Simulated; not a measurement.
Input and command of a plane-wave DFT calculation:

```yaml
crystal:
  lattice:
    - [4.5211283372, 0.0, 0.0]
    - [0.0, 4.5211283372, 0.0]
    - [0.0, 0.0, 4.5969330415]
  atoms:
    - { symbol: Rb, position: [0.0, 0.0, 0.018] }
    - { symbol: Ta, position: [0.5, 0.5, 0.044] }
    - { symbol: Ta, position: [0.5, 0.0, 0.54] }
    - { symbol: Ta, position: [0.0, 0.5, 0.54] }
    - { symbol: P, position: [0.5, 0.5, 0.5] }
basis:
  ecutwfc: 420
kpoints:
  mp_grid: { grid: [4, 4, 4] }
hamiltonian:
  xc: pbe
scf:
  occupations: { method: gaussian, width: 0.1 }
  lower_state_search: "off"
output:
  forces: true
  stress: true
  eigenvalues: true
```

```bash
dft run input.yaml --threads 1 --pin off --max-ram 2560MiB --backend cpu --events-out ev --progress --plain --runs-dir out
```

Processor: Intel(R) Xeon(R) Platinum 8488C (Sapphire Rapids), 1 thread, on a host shared with other jobs.

Question: How long does it run, and how much memory does it take?

Answer: About 5.5 s on 1 thread of Intel(R) Xeon(R) Platinum 8488C (Sapphire Rapids) (shared host), peak memory 0.38 GiB. It solves 32 bands at 18 k points (the mesh reduced by symmetry) with about 1847 plane waves, in 7 SCF iterations.
